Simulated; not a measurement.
Method: DFT PBE, scalar-relativistic, plane waves, PAW. Several structures of Sn₂Te₃O were relaxed, and the powder pattern of one of them was computed from 10° to 70° in 2θ (λ = 1.5406 Å; lines under 1 % are left out).

Cu Kα1 powder pattern (kinematic, no thermal factors).
2θ (°) (relative intensity): 17.45 (43), 20.83 (6), 22.61 (3), 26.31 (16), 27.30 (23), 29.62 (4), 30.93 (100), 33.79 (19), 34.59 (17), 35.33 (14), 40.03 (40), 41.37 (1), 42.39 (35), 44.58 (2), 46.17 (14), 46.75 (4), 47.68 (1), 49.69 (8), 50.58 (10), 51.16 (8), 54.44 (6), 55.27 (9), 56.33 (15), 58.65 (9), 61.50 (11), 62.94 (8), 63.20 (3), 64.46 (5), 67.33 (6), 68.06 (4), 68.25 (2), 68.55 (2)

Question: Which structure gives it?
A.

Space group I4/mmm (No. 139). a = 6.162 Å, b = 6.162 Å, c = 10.196 Å, α = 90.00°, β = 90.00°, γ = 90.00°
```json
{"atom": "Sn", "site": "4d", "symmetry": "-4m2", "x": "0.0000", "y": "0.5000", "z": "0.2500"}
{"atom": "Te", "site": "4e", "symmetry": "4mm", "x": "0.5000", "y": "0.5000", "z": "0.1945"}
{"atom": "Te", "site": "2a", "symmetry": "4/mmm", "x": "0.0000", "y": "0.0000", "z": "0.0000"}
{"atom": "O", "site": "2b", "symmetry": "4/mmm", "x": "0.5000", "y": "0.5000", "z": "0.0000"}
```

B.

Space group R-3m:H (No. 166). a = 6.418 Å, b = 6.418 Å, c = 15.039 Å, α = 90.00°, β = 90.00°, γ = 120.00°
```csv
atom,site,symmetry,x,y,z
Sn,6c,3m,0.3333,0.6667,0.8008
Te,9e,.2/m,0.1667,0.3333,0.3333
O,3a,-3m,0.0000,0.0000,0.0000
```

C.

Space group P4mm (No. 99). a = 4.261 Å, b = 4.261 Å, c = 10.154 Å, α = 90.00°, β = 90.00°, γ = 90.00°
| atom | site | symmetry | x | y | z |
| --- | --- | --- | --- | --- | --- |
| Sn | 1b | 4mm | 0.5000 | 0.5000 | 0.6939 |
| Sn | 1a | 4mm | 0.0000 | 0.0000 | 0.4323 |
| Te | 2c | 2mm. | 0.5000 | 0.0000 | 0.9442 |
| Te | 1b | 4mm | 0.5000 | 0.5000 | 0.3576 |
| O | 1a | 4mm | 0.0000 | 0.0000 | 0.6277 |

D.

Space group P6/mmm (No. 191). a = 5.948 Å, b = 5.948 Å, c = 5.947 Å, α = 90.00°, β = 90.00°, γ = 120.00°
```json
{"atom": "Sn", "site": "2c", "symmetry": "-6m2", "x": "0.6667", "y": "0.3333", "z": "0.0000"}
{"atom": "Te", "site": "3g", "symmetry": "mmm", "x": "0.0000", "y": "0.5000", "z": "0.5000"}
{"atom": "O", "site": "1a", "symmetry": "6/mmm", "x": "0.0000", "y": "0.0000", "z": "0.0000"}
```

Answer: C. Its strongest line, at 2θ = 30.93°, has d = λ/(2 sin θ) = 2.889 Å and is the (1 1 1) reflection of the conventional P4mm cell with a = 4.261 Å, c = 10.154 Å. The others have their strongest lines at 29.0° (A); 32.7° (B); 38.0° (D).

The cells needn't be stable.
